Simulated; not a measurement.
# NbAs: the change of energy less free atoms and pressure with volume per atom

All results are calculated. Periodic Kohn-Sham DFT of a crystal at fixed atoms; pressure and stress are positive in compression; the energy is the free energy less that of spherical unpolarised free atoms; site moments are those in the method's own spheres, positive along +z.

Cell of the first row (space group Fm-3m, No. 225):
```
NbAs
1.0
      0.0000     2.5842     2.5842
      2.5842     0.0000     2.5842
      2.5842     2.5842     0.0000
Nb As
1 1
Direct
  0.00000 0.00000 0.00000
  0.50000 0.50000 0.50000
```

Settings of every row: method all-electron LAPW; functional PBE; relativity scalar; k mesh 11x11x11; filling fermi-dirac; smearing width 0.05 eV; basis error target 0.25 meV/atom; nucleus gaussian.

Atom start moment: 0 on all atoms.

Limits: the cell comes from a prototype or a list of computed structures and needn't be the stable phase.

| row | volume per atom (Å³) | energy less free atoms (eV/atom) | pressure (GPa) |
| --- | --- | --- | --- |
| 1 | 17.258 | -7.63 | 10.074 |
| 2 | 17.983 | -7.659 | 3.019 |
| 3 | 18.35 | ? | ? |
| 4 | 18.717 | -7.6592 | -2.74 |
| 5 | 19.451 | -7.6357 | -7.37 |

Question: what energy less free atoms and pressure should row 3 give?

Worked fit of energy less free atoms. Take u = (V_r/V)^(2/3) − 1 with V_r = 18.35 Å³ an atom, which is twice the finite (Eulerian) strain; such expansions in the strain, on which the Birch-Murnaghan equation of state is built, carry the rest volume and the bulk modulus. The shown rows have u = 0.04175, 0.01356, -0.01311, -0.0381. Least squares give energy less free atoms = −7.66239 + 0.0034 × u + 18.491 × u² eV/atom; a straight line predicts inner rows, each left out in turn, worse (root mean square 0.019 against 0.00013 eV/atom). The rows lie off it by 0.0000, -0.0001, 0.0001, 0.0000. Its lowest point lies at u = -0.0001, or V = 18.35 Å³ an atom, and the curvature there gives the bulk modulus at fixed shape and fractions, B = (4/9)(1 + u)² E″(u)/V = 143 GPa. The withheld row has u = 0, so the fit gives −7.66239 + 0.0034 × (0) + 18.491 × (0)² = -7.6624 eV/atom.

The calculation gave -7.6624 eV/atom. The fit meets it to the printed digit.

Worked fit of pressure. Take u = (V_r/V)^(2/3) − 1 with V_r = 18.35 Å³ an atom, which is twice the finite (Eulerian) strain; such expansions in the strain, on which the Birch-Murnaghan equation of state is built, carry the rest volume and the bulk modulus. The shown rows have u = 0.04175, 0.01356, -0.01311, -0.0381. Least squares give pressure = −0.018 + 216.173 × u + 610.82 × u² GPa; a straight line predicts inner rows, each left out in turn, worse (root mean square 0.62 against 0.015 GPa). The rows lie off it by 0.002, -0.007, 0.007, -0.002 (root mean square 0.0051 GPa). The pressure vanishes at u = 0.0001, or V = 18.35 Å³ an atom, and there the bulk modulus at fixed shape and fractions is B = −V dP/dV = (2/3)(1 + u) dP/du = 144 GPa. The withheld row has u = 0, so the fit gives −0.018 + 216.173 × (0) + 610.82 × (0)² = -0.018 GPa.

The calculation gave -0.017 GPa. The fit lies 0.001 GPa (5.9 % of the value, 0.0057 % of the column's range) below it, one unit of the last digit.

Cost: 5 timed runs behind this (inputs of 2 atoms) took 37 to 74 s of wall time each (median 39 s), on one thread of Arm Neoverse N1. Launch command: `dft run input.yaml --threads 1 --pin off --max-ram 2048MiB --backend cpu --events-out ev --progress --plain --runs-dir out`. The hosts were shared, so the times are rough. The program was a development build.
